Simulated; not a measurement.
Method: DFT PBE, scalar-relativistic, plane waves, PAW. All cells share a 420 eV cutoff and Γ-centred k meshes spaced at most about 0.3 Å⁻¹ (about 0.25 or finer for metals, 2π included). No spin polarisation.

Temperature and zero-point effects are left out.

**Question.** Which of these relaxed structures of Mg3SeO is the lowest in energy?
A.

Space group P4mm (No. 99). a = 4.108 Å, b = 4.108 Å, c = 6.936 Å, α = 90.00°, β = 90.00°, γ = 90.00°
```tsv
atom	site	symmetry	x	y	z
Mg	2c	2mm.	0.5000	0.0000	0.3255
Mg	1b	4mm	0.5000	0.5000	0.9355
Se	1b	4mm	0.5000	0.5000	0.5645
O	1a	4mm	0.0000	0.0000	0.2867
```

B.

Space group P6_3/mmc (No. 194). a = 5.600 Å, b = 5.600 Å, c = 7.986 Å, α = 90.00°, β = 90.00°, γ = 120.00°
```tsv
atom	site	symmetry	x	y	z
Mg	6h	mm2	0.8246	0.6492	0.7500
Se	2a	-3m.	0.0000	0.0000	0.0000
O	2d	-6m2	0.3333	0.6667	0.7500
```

C.

Space group Pm-3m (No. 221). a = 4.437 Å, b = 4.437 Å, c = 4.437 Å, α = 90.00°, β = 90.00°, γ = 90.00°
```tsv
atom	site	symmetry	x	y	z
Mg	3c	4/mm.m	0.0000	0.5000	0.5000
Se	1a	m-3m	0.0000	0.0000	0.0000
O	1b	m-3m	0.5000	0.5000	0.5000
```

**Answer.** A. The next of these, C, lies 113 meV/atom higher. Forms: A P4mm; C antiperovskite type, Pm-3m; B P6_3/mmc. Counting O or Se atoms around Mg (for each partner element, those within 1.25 times its shortest distance or 1.15 times the sum of covalent radii, where it is the nearest in units of that sum or under 1.3; a slash parts the counts of unlike sites): A has Mg 1/4; C has Mg 6; B has Mg 2. All come from invented guesses.

Cells relaxed within their symmetry can be saddle points. Some candidate types were left out of the draw beforehand, so a known form may be missing.
